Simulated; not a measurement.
HfSi2N4 as a MoSi2N4-type monolayer at its r2SCAN geometry, run at 3 levels of theory. Values at 0 K without nuclear motion; no magnetic order is allowed, and the phase may be a hypothetical one.

The PBE+SOC input:
```yaml
crystal:
  lattice:
    - [3.0277213096, 0.0, 0.0]
    - [-1.5138606548, 2.6220835696, 0.0]
    - [0.0, 0.0, 37.8496422664]
  atoms:
    - { symbol: Hf, position: [0.0, 0.0, 0.3434642766] }
    - { symbol: "N", position: [0.3333333333, 0.6666666667, 0.3755987146] }
    - { symbol: "N", position: [0.6666666667, 0.3333333333, 0.3113298386] }
    - { symbol: Si, position: [0.3333333333, 0.6666666667, 0.4215730639] }
    - { symbol: Si, position: [0.6666666667, 0.3333333333, 0.2653554893] }
    - { symbol: "N", position: [0.6666666667, 0.3333333333, 0.4338700024] }
    - { symbol: "N", position: [0.3333333333, 0.6666666667, 0.2530585508] }
  periodic: [true, true, false]
kpoints:
  mp_grid: { grid: [12, 12, 1] }
  band_path:
    path:
      - [0.0, 0.0, 0.0]
      - [0.5, 0.0, 0.0]
      - [0.3333333333, 0.3333333333, 0.0]
      - [0.0, 0.5, 0.0]
    npoints: 1
hamiltonian:
  xc: pbe
scf:
  occupations: { method: fermi_dirac, width: 0.02 }
  n_extra_bands: 10
magnetization:
  noncollinear: true
  spin_orbit: true
output:
  forces: true
  stress: true
  eigenvalues: true
```

Main results, then, where recorded, the levels near the gap in eV from the Fermi energy (columns number the bands from 0), one row a point of the path (Γ, M, K, M):
```
Crystal: 7 atoms, lattice volume = 300.486 Å³
Symmetry: 12 space group operations + 12 with time reversal
Magnetic group: BNS 164.86 (UNI 1316)
```
```
Basis set: ecut = 420 eV, 5791 PW (Γ)
k-points: 19 of 144
SCF converged after 10 iterations
Free energy (F): -18554.963449 eV
Fermi energy:    -5.641173 eV
--- Forces (eV/Å), atoms counted from 1 ---
  atom   1  Hf      0.00000      0.00000      0.00000
  atom   2  N       0.00000      0.00000      0.02527
  atom   3  N       0.00000      0.00000    -0.02527
  atom   4  Si      0.00000      0.00000      0.06349
  atom   5  Si      0.00000      0.00000    -0.06349
  atom   6  N       0.00000      0.00000      0.26482
  atom   7  N       0.00000      0.00000    -0.26482
--- 2D stress c σ (N/m, compression-positive) ---
        4.334039       0.000000       0.000000
        0.000000       4.334039       0.000000
        0.000000       0.000000       0.000000
  P = ½ c Tr σ = 4.3340 N/m
```
```tsv
band_46	band_47	band_48	band_49	band_50	band_51	band_52	band_53	band_54	band_55	band_56	band_57	band_58	band_59
-2.969	-2.969	-1.910	-1.910	-0.602	-0.602	-0.529	-0.529	2.427	2.427	3.391	3.391	3.397	3.397
-3.090	-3.090	-2.084	-2.084	-1.231	-1.231	-1.064	-1.064	0.551	0.551	2.879	2.879	3.468	3.468
-3.924	-3.924	-2.088	-2.088	-1.633	-1.633	-1.588	-1.588	4.167	4.167	4.212	4.212	4.424	4.424
-3.090	-3.090	-2.084	-2.084	-1.231	-1.231	-1.064	-1.064	0.551	0.551	2.879	2.879	3.468	3.468
```

PBE+SOC gives an indirect gap of 1.08 eV, from Γ to M; the least direct gap is 1.61 eV at M.

Problem. In the first input these blocks are replaced (the band path and keys that only write files left aside):
```yaml
hamiltonian:
  xc: r2scan
scf:
  occupations: { method: fixed }
  n_extra_bands: 5
```
(magnetization left out)
What comes out?

Solution.
```
Basis set: ecut = 500 eV, 7759 PW (Γ)
k-points: 19 of 144
SCF converged after 9 iterations
Free energy (F): -18559.269440 eV
Fermi energy:    -6.511278 eV
--- Forces (eV/Å), atoms counted from 1 ---
  atom   1  Hf      0.00000      0.00000      0.00000
  atom   2  N       0.00000      0.00000      0.00331
  atom   3  N       0.00000      0.00000    -0.00331
  atom   4  Si      0.00000      0.00000    -0.00454
  atom   5  Si      0.00000      0.00000      0.00454
  atom   6  N       0.00000      0.00000      0.00097
  atom   7  N       0.00000      0.00000    -0.00097
--- 2D stress c σ (N/m, compression-positive) ---
        0.011001       0.000000       0.000000
        0.000000       0.011001       0.000000
        0.000000       0.000000       0.000000
  P = ½ c Tr σ = 0.0110 N/m
```
```tsv
band_23	band_24	band_25	band_26	band_27	band_28	band_29
-2.424	-1.347	0.000	0.000	3.533	4.397	4.397
-2.603	-1.520	-0.613	-0.587	1.514	4.057	4.644
-3.392	-1.545	-1.067	-1.067	5.295	5.301	5.301
-2.603	-1.520	-0.613	-0.587	1.514	4.057	4.644
```
The r2SCAN gap is indirect, 1.51 eV (Γ to M), below the direct gap of 2.10 eV at M. The mean stress is close to zero (0.01 N/m).

PBE0. Against the first input these blocks differ (the band path and keys that only write files left aside):
```yaml
kpoints:
  mp_grid: { grid: [6, 6, 1] }
hamiltonian:
  xc: pbe0
scf:
  occupations: { method: fixed }
  n_extra_bands: 5
```
(magnetization left out)

```
Basis set: ecut = 420 eV, 5791 PW (Γ)
k-points: 7 of 36
hybrid outer 1: dexx = +3.715e-2 eV, tail = 1.20e-3 eV
hybrid outer 2: dexx = +3.066e-6 eV, tail = 2.83e-7 eV, Δε = 1.43e-2 eV, ΔF = 8.62e-3 eV/Å
hybrid outer 3: dexx = +2.466e-9 eV, tail = 2.92e-9 eV, Δε = 1.61e-4 eV, ΔF = 8.58e-5 eV/Å
hybrid SCF converged: 3 outer / 16 inner (+5 warm-up)
Free energy (F): -18535.887313 eV
Fermi energy:    -7.431827 eV
--- Forces (eV/Å), atoms counted from 1 ---
  atom   1  Hf      0.00000      0.00000      0.00000
  atom   2  N       0.00000      0.00000    -0.05569
  atom   3  N       0.00000      0.00000      0.05569
  atom   4  Si      0.00000      0.00000    -0.00996
  atom   5  Si      0.00000      0.00000      0.00996
  atom   6  N       0.00000      0.00000    -0.04584
  atom   7  N       0.00000      0.00000      0.04584
--- 2D stress c σ (N/m, compression-positive) ---
       -0.164372       0.000000       0.000000
        0.000000      -0.164372       0.000000
        0.000000       0.000000       0.000000
  P = ½ c Tr σ = -0.1644 N/m
```
```tsv
band_23	band_24	band_25	band_26	band_27	band_28	band_29
-2.639	-1.432	0.000	0.000	5.108	6.055	6.055
-2.780	-1.702	-0.710	-0.637	2.877	5.472	6.145
-3.696	-1.705	-1.225	-1.225	6.888	6.930	6.930
-2.780	-1.702	-0.710	-0.637	2.877	5.472	6.145
```

PBE0 gives an indirect gap of 2.88 eV, from Γ to M; the least direct gap is 3.51 eV at M. The mean stress, -0.2 N/m, is small, and the program warns that its thresholds are loose for a hybrid's stress.

Small level splittings and stresses of the hybrids carry the error of their coarser meshes.

Totals of different functionals, or with and without spin-orbit coupling, can't be compared.

Only the levels marked +SOC include spin-orbit coupling.

The meshes of the hybrids are coarse, so their gaps aren't converged to the digits shown.

For some runs the program warns that the potential is rough where the density is thin, which bears on empty states near the vacuum.

Cost: 6 timed runs behind this (inputs of 7 atoms) needed 6.8 s to 1.7 min of wall time each (median 34 s), on 4 threads of Arm Neoverse V2. For example: PBE band structure, 6.8 s; r2SCAN single point, 12 s; PBE relaxation, 28 s; r2SCAN relaxation, 47 s; PBE0 single point, 1.7 min. Launch command: `dft run input.yaml --threads 4 --pin off --max-ram 5529MiB --backend cpu --events-out ev --progress --plain --runs-dir out`. This isn't a like-for-like benchmark. The hosts were shared with other jobs. The program was a development build.
